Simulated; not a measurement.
# Equation of state of phosphorus, bcc

Computed with DFT, BLYP, plane waves (420 eV) with PAW, scalar-relativistic. The PAW files were generated under PBE, with cores re-solved for the functional.

The cell is scaled uniformly from the relaxed one, with fractional coordinates and shape fixed. Energies are extrapolated to zero smearing, pressures are those at the given smearing. Magnetic state: spin not included.

```
V (Å³/atom)  E − E₀ (meV/atom)  P (GPa)
     14.323               61.8    11.40
     14.974               25.4     6.84
     15.625                5.9     3.12
     16.276                0.0     0.07
     16.927                5.3    -2.44
     17.578               19.9    -4.52
     18.229               42.0    -6.23
```

Q: Fit a third-order Birch-Murnaghan equation.

A: V₀ = 16.27 Å³/atom, B₀ = 69 GPa, B₀′ = 4.0.

Timing: 7 timed runs behind this (BLYP equation of state) took 0.74 to 1.2 s of wall time each (median 1 s), on 2 threads (processor not recorded). The program was a development build.
